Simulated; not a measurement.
## Ta5AlN6: balancing the decomposition

These are results of an electronic-structure code, DFT PBE, scalar-relativistic, plane waves, PAW, not measurements. All cells share a 420 eV cutoff and Γ-centred k meshes spaced at most about 0.3 Å⁻¹ (about 0.25 or finer for metals, 2π included). No spin polarisation.

The zero of energy is the elements' standard structures at the same level (N₂ as a molecule); no fitted shifts are applied.

These are static total energies at zero pressure. Spin–orbit coupling, which can matter for Ta, is left out.

A trial structure of Ta5AlN6 (reached from: Ta and Al ordered on rock salt sites; relaxed: space group P4/mmm (No. 123), a = 3.089 Å, c = 13.220 Å) has a formation energy of -0.868 eV/atom. At its composition the lowest mixture among the elements and 11 reference phases computed alike (others may be missing) consists of these:

```csv
phase,source,ΔE_f (eV/atom)
AlN (P6_3mc),COD,-1.368
TaN (P-62m),Materials Project,-1.164
```

**Question.** Write the balanced decomposition and find its energy per atom, per formula unit and per mole of formula units.

**Answer.** Balancing Ta, Al and N gives Ta5AlN6 → AlN + 5 TaN. The left side holds 12 atoms, and the products take 2/12 (AlN) and 10/12 (TaN) of them. The mixture therefore lies at 2/12 × (-1.368) + 10/12 × (-1.164) = -1.198 eV/atom. The reaction energy is -1.198 − (-0.868) = -0.330 eV/atom. Times 12 atoms that is -3.960 eV per Ta5AlN6, and times 96.485 it is -382 kJ per mole of Ta5AlN6. Decomposition is downhill, so the trial structure is unstable against this mixture.
